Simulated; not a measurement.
# TlBiSe2: the cost of one run

Method: DFT PBEsol, scalar-relativistic, plane waves, PAW.

That is the level of the relaxation; later steps name their own.

### 1 The structure to begin with

It takes space group R-3m (No. 166, trigonal). Conventional cell: a = 4.282 Å, b = 4.282 Å, c = 22.755 Å, α = 90.00°, β = 90.00°, γ = 120.00°. Tl (site symmetry -3m) is surrounded by 6 Se at 3.28 Å. Around Bi (site symmetry -3m) lie 6 Se at 2.97 Å. Se (site symmetry 3m) is surrounded by 3 Bi at 2.97 Å and 3 Tl at 3.28 Å.

Structure file:

```cif
data_structure
_symmetry_space_group_name_H-M 'P 1'
_symmetry_Int_Tables_number 1
_cell_length_a 7.9778
_cell_length_b 7.9778
_cell_length_c 7.9778
_cell_angle_alpha 31.137
_cell_angle_beta 31.137
_cell_angle_gamma 31.137
_cell_volume 120.46
loop_
_atom_site_label
_atom_site_type_symbol
_atom_site_fract_x
_atom_site_fract_y
_atom_site_fract_z
_atom_site_occupancy
Tl1 Tl 0.50000 0.50000 0.50000 1
Bi1 Bi 0.00000 0.00000 0.00000 1
Se1 Se 0.73880 0.73880 0.73880 1
Se2 Se 0.26120 0.26120 0.26120 1
```

The structure comes from the Materials Project (structure only).

(A quick probe on a coarse mesh, which set the mesh and smearing, is not shown.)

### 3 Relaxing cell and atoms

File input.yaml:

```yaml
crystal:
  lattice:
    - [2.1411642013, 1.236201728, 7.58498069]
    - [-2.1411642013, 1.236201728, 7.58498069]
    - [0.0, -2.472403456, 7.58498069]
  atoms:
    - { symbol: Tl, position: [0.5, 0.5, 0.5] }
    - { symbol: Bi, position: [0.0, 0.0, 0.0] }
    - { symbol: Se, position: [0.73880363, 0.73880363, 0.73880363] }
    - { symbol: Se, position: [0.26119637, 0.26119637, 0.26119637] }
basis:
  ecutwfc: 420
kpoints:
  mp_grid: { grid: [12, 12, 12] }
hamiltonian:
  xc: pbesol
scf:
  occupations: { method: gaussian, width: 0.01 }
output:
  forces: true
  stress: true
  eigenvalues: true
  write_density: true
  write_potential: true
  elf: true
  volumetric_format: npy
relax:
  adjacent_minimum: "off"
  f_tol: 0.005
  max_steps: 80
  cell: { stress_tol: 0.05 }
```

Launch:

```bash
> dft run input.yaml --threads 2 --pin off --max-ram 5120MiB --backend cpu --events-out ev --progress --plain --runs-dir out
```

**Question.** How long does this run take on 2 threads of AMD EPYC 9R45 (Zen 5), shared host, and how much memory does it need?

About 42 s, with a peak of 0.95 GiB.
